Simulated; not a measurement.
Level of theory: DFT PBE, scalar-relativistic, plane waves, PAW. All cells share a 420 eV cutoff and Γ-centred k meshes spaced at most about 0.3 Å⁻¹ (about 0.25 or finer for metals, 2π included). No spin polarisation.

Each guess is relaxed in cell and atoms at zero pressure, on a coarse mesh first where it starts far from rest and then on a converged one. The steps can't lower the symmetry of the start, but it can rise. Energies are static (0 K, no zero-point motion).

Two unrelaxed guesses for Hf₂Be₃Cl:

A.

```
CELL_PARAMETERS angstrom
3.50650 0.00000 0.00000
-1.75325 3.03672 0.00000
0.00000 0.00000 8.22519
ATOMIC_POSITIONS crystal
Hf 0.00000 0.00000 0.26105
Hf 0.00000 0.00000 0.73895
Be 0.50000 0.00000 0.50000
Be 0.00000 0.50000 0.50000
Be 0.50000 0.50000 0.50000
Cl 0.00000 0.00000 0.00000
```

B.

```
CELL_PARAMETERS angstrom
5.67049 0.00000 0.00000
-2.83524 4.91079 0.00000
0.00000 0.00000 3.10613
ATOMIC_POSITIONS crystal
Hf 0.33333 0.66667 0.00000
Hf 0.66667 0.33333 0.00000
Be 0.50000 0.00000 0.50000
Be 0.50000 0.50000 0.50000
Be 0.00000 0.50000 0.50000
Cl 0.00000 0.00000 0.00000
```

Question: Where do they end, and which end is lower?

Answer: A ends lower, by 0.50 eV/atom. A: P6/mmm at 14.6 Å³/atom → P6/mmm at 19.4 Å³/atom; B: P6/mmm at 14.4 Å³/atom → P6/mmm at 17.1 Å³/atom. Counting Be or Hf atoms around Cl (for each partner element, those within 1.25 times its shortest distance or 1.15 times the sum of covalent radii, where it is the nearest in units of that sum or under 1.3), the end of A has Cl 2 and the end of B has Cl 6. End of A. Conventional cell: a = 4.035 Å, c = 8.248 Å. Hf is surrounded by 1 Cl at 2.53 Å, 6 Be at 2.57 Å and 1 Hf at 3.20 Å; around Be lie 4 Be at 2.02 Å and 4 Hf at 2.57 Å; Cl has 2 Hf at 2.53 Å. End of B. Conventional cell: a = 5.100 Å, c = 4.562 Å. Hf has 6 Be at 2.71 Å, 3 Cl at 2.94 Å and 3 Hf at 2.94 Å; around Be lie 4 Be at 2.55 Å and 4 Hf at 2.71 Å; Cl has 6 Hf at 2.94 Å.

Ends held by symmetry can be saddle points. These runs have no spin–orbit coupling, which can matter for Hf. A magnetic state wasn't ruled out in cells without spin, among them P6/mmm at 19.4 Å³/atom, P6/mmm at 17.1 Å³/atom.
